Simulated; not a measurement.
## Does the screen's order of HfZr4C3 cells survive refinement?

Computed with DFT PBE, scalar-relativistic, plane waves, PAW. The screen uses 420 eV, coarse Γ-centred meshes (up to 0.6 Å⁻¹ on the start cell), Gaussian smearing of 0.2 eV, tolerances of 0.08 eV/Å and 0.8 GPa and 16 steps at most, with the symmetry of each start kept. No spin polarisation. Energies are free energies per atom, good to about 0.1 eV/atom between metallic cells, end volumes are rough, and groups of ends are read at 0.1 Å.

The best distinct ends for HfZr4C3, in the order of the screen (coordination counts C atoms around Hf and Zr (those within 1.25 times the shortest such distance or 1.15 times the sum of covalent radii, 1.27 where that leaves under three; the shortest distance is added where it exceeds 1.18 times the sum of covalent radii; a slash parts the counts of unlike sites)):

```json
{"cell": "1", "form": "R-3m", "sites": "Zr 6c, 6c; Hf 3a; C 6c, 3b", "coordination": "Hf 6, Zr 3", "k mesh": "6×6×6", "V (Å³/atom)": "16.2", "ΔF (meV/atom)": "0"}
{"cell": "2", "form": "C2/m", "sites": "Zr 4i, 4i; Hf 2a; C 2b, 4i", "coordination": "Hf 4, Zr 3/4", "k mesh": "4×4×3", "V (Å³/atom)": "16.2", "ΔF (meV/atom)": "37"}
{"cell": "3", "form": "R-3m", "sites": "Zr 6c, 6c; Hf 3a; C 6c, 3b", "coordination": "Hf 2 from 3.9 Å, Zr 3/6", "k mesh": "6×6×6", "V (Å³/atom)": "16.0", "ΔF (meV/atom)": "65"}
```

Each was then relaxed again at the same cutoff on a converged mesh (about 0.25 Å⁻¹ or finer for metals, 0.3 Å⁻¹ for insulators) with narrower smearing and tight tolerances.

**Question.** Does the order hold, and how far do the energies move?

**Answer.** The order holds; relative to cell 1, the largest shift is 8 meV/atom, for cell 2.

```json
{"cell": "1", "k mesh": "12×12×12", "smearing (eV)": "0.10", "V (Å³/atom)": "16.2", "ΔE (meV/atom)": "0", "shift from the screen (meV/atom)": "0", "gap on mesh (eV)": "0.00"}
{"cell": "2", "k mesh": "8×8×6", "smearing (eV)": "0.10", "V (Å³/atom)": "16.2", "ΔE (meV/atom)": "45", "shift from the screen (meV/atom)": "8", "gap on mesh (eV)": "0.00"}
{"cell": "3", "k mesh": "12×12×12", "smearing (eV)": "0.10", "V (Å³/atom)": "16.0", "ΔE (meV/atom)": "71", "shift from the screen (meV/atom)": "6", "gap on mesh (eV)": "0.00"}
```

Energies count from cell 1; meshes are those of each computed cell. The screen's values are free energies at wide smearing, which favour metallic cells; the refined ones are extrapolated to zero smearing.

The k mesh leaves some 4 meV/atom of noise in the energy of each metallic cell. Spin–orbit coupling, which can matter for Hf, is left out. Trial moments fell under 0.15 μB along the way in R-3m and C2/m; another start might hold them. Some structure types and database cells were kept out of the candidates from the start, so a known form may be missing.

Wall times with 8 atoms in the input, where recorded: PBE single point (3 runs), 43 to 58 s each; PBE cell relaxation (6 runs), 43 s to 6.1 min each. They ran on one thread of Arm Neoverse V2. Launch command: `dft run input.yaml --threads 1 --pin off --max-ram 2560MiB --backend cpu --events-out ev --progress --plain --runs-dir out`. Each time covers all that its run computed. The hosts were shared, and the program was a development build.
